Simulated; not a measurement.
All numbers below come from DFT PBE, scalar-relativistic, plane waves, PAW, and for the lanthanide a 4f-in-core norm-conserving potential. Settings: cutoff 690 eV, Γ-centred meshes spaced at most about 0.3 Å⁻¹, and about 0.25 Å⁻¹ or finer for metals (2π included), Gaussian smearing. No spin polarisation in the final relaxations.

These are static total energies at zero pressure.

Two forms of TmH2 were relaxed alike.

1.

```
Tm H
1.0
     3.61170    0.00000    0.00000
    -1.80585    3.12782    0.00000
     0.00000    0.00000    5.50844
Tm H
2 4
Direct
  0.33333 0.66667 0.25000
  0.66667 0.33333 0.75000
  0.33333 0.66667 0.75000
  0.66667 0.33333 0.25000
  0.00000 0.00000 0.00000
  0.00000 0.00000 0.50000
```

2.

```
Tm H
1.0
     3.41154    0.00000    0.00000
    -1.70577    2.95448    0.00000
     0.00000    0.00000    2.96175
Tm H
1 2
Direct
  0.00000 0.00000 0.00000
  0.33333 0.66667 0.50000
  0.66667 0.33333 0.50000
```

Task: Which would you expect to be lower, and how large is the difference?

Result: Cell 1 is lower, by 296 meV/atom. Cell 1 has space group P6_3/mmc (No. 194), 10.4 Å³/atom and no gap on its mesh; cell 2 has the AlB2 type, space group P6/mmm (No. 191), 10.0 Å³/atom and no gap. Counting H atoms around Tm (those within 1.25 times the shortest such distance or 1.15 times the sum of covalent radii, 1.27 where that leaves under three; a plus sign parts nearer from farther groups), cell 1 has Tm 3+6 and cell 2 has Tm 12. The lower one is the more open, so pressure narrows the difference. In cell 1, Tm has 3 H at 2.09 Å and 6 H at 2.50 Å; H on a site of symmetry -6m2 has 3 Tm at 2.09 Å and 6 H at 2.50 Å; around H on a site of symmetry -3m lie 6 H at 2.50 Å, 6 Tm at 2.50 Å and 2 H at 2.75 Å. In cell 2, Tm is surrounded by 12 H at 2.46 Å; around H lie 3 H at 1.97 Å and 6 Tm at 2.46 Å. Both come from invented guesses. A third cell relaxed alike, in Fm-3m, lies 0.31 eV/atom below the lower of the two. The part of the Crystallography Open Database at hand lists TmH2 in space group No. 225; sharing a group (Fm-3m) doesn't make a cell the listed structure.

With hydrogen, zero-point motion can shift such differences by 10 meV/atom or more. Cells relaxed within their symmetry can be saddle points.

The lanthanide is trivalent by construction, without f bands, f moments or other valences.

Time and hardware: 3 of the runs behind this (PBE cell relaxation; inputs of 3 to 6 atoms) needed 45 s to 2.1 min of wall time each, on one thread of Arm Neoverse V1. Launch command: `dft run input.yaml --threads 1 --pin off --max-ram 2560MiB --backend cpu --events-out ev --progress --plain --runs-dir out`. The hosts were shared, and the program was a development build.
